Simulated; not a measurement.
Computed with an electronic-structure code, DFT PBE, scalar-relativistic, plane waves, PAW. All cells share a 420 eV cutoff and Γ-centred k meshes spaced about 0.3 Å⁻¹ or finer (0.25 for metals, 2π included). No spin polarisation in the final relaxations.

All energies are static (0 K, no zero-point motion). All come from trial cells, and lower structures may exist.

Problem. These unrelaxed guesses for HfSi3W are each relaxed within their symmetry. Order them by the energy at which they end, lowest first.
A.

Space group I4mm (No. 107). a = 3.200 Å, b = 3.200 Å, c = 15.300 Å, α = 90.00°, β = 90.00°, γ = 90.00°
```
atom  site  symmetry       x       y       z
  Hf    2a       4mm  0.0000  0.0000  0.0000
  Si    2a       4mm  0.0000  0.0000  0.4000
  Si    2a       4mm  0.5000  0.5000  0.1000
  Si    2a       4mm  0.0000  0.0000  0.2000
   W    2a       4mm  0.5000  0.5000  0.3000
```

B.

Space group Fmm2 (No. 42). a = 5.664 Å, b = 7.136 Å, c = 9.460 Å, α = 90.00°, β = 90.00°, γ = 90.00°
```
atom  site  symmetry       x       y       z
  Hf    4a       mm2  0.5000  0.0000  0.8559
  Si    4a       mm2  0.5000  0.0000  0.5186
  Si    4a       mm2  0.5000  0.0000  0.6616
  Si    4a       mm2  0.0000  0.0000  0.5373
   W    4a       mm2  0.0000  0.0000  0.8146
```

C.

Space group P3m1 (No. 156). a = 4.212 Å, b = 4.212 Å, c = 6.646 Å, α = 90.00°, β = 90.00°, γ = 120.00°
| atom | site | symmetry | x | y | z |
| --- | --- | --- | --- | --- | --- |
| Hf | 1b | 3m. | 0.3333 | 0.6667 | 0.7796 |
| Si | 1a | 3m. | 0.0000 | 0.0000 | 0.0045 |
| Si | 1b | 3m. | 0.3333 | 0.6667 | 0.3649 |
| Si | 1c | 3m. | 0.6667 | 0.3333 | 0.6259 |
| W | 1c | 3m. | 0.6667 | 0.3333 | 0.2251 |

D.

Space group I-4m2 (No. 119). a = 4.033 Å, b = 4.033 Å, c = 10.634 Å, α = 90.00°, β = 90.00°, γ = 90.00°
```tsv
atom	site	symmetry	x	y	z
Hf	2a	-4m2	0.0000	0.0000	0.0000
Si	4e	2mm.	0.5000	0.5000	0.1153
Si	2c	-4m2	0.0000	0.5000	0.2500
W	2d	-4m2	0.5000	0.0000	0.2500
```

Solution. A (ends in I4mm, 0 meV/atom), D (ends in I-4m2, 94 meV/atom), B (ends in I4mm, 107 meV/atom), C (ends in P3m1, 135 meV/atom).

The k mesh leaves some 4 meV/atom of noise in the energy of each metallic cell. These runs have no spin–orbit coupling, which can matter for Hf and W. Cells relaxed within their symmetry can be saddle points. Some types were kept out of the candidates beforehand, so the set may lack a known form.

Time and hardware: 8 of the runs behind this (PBE cell relaxation; inputs of 5 atoms) took 34 s to 4.8 min of wall time each (median 1.9 min), on one thread of Intel Xeon Platinum 8259CL (Skylake/Cascade Lake). Launch command: `dft run input.yaml --threads 1 --pin off --max-ram 2560MiB --backend cpu --events-out ev --progress --plain --runs-dir out`. The hosts were shared, so the times are rough. The program was a development build.
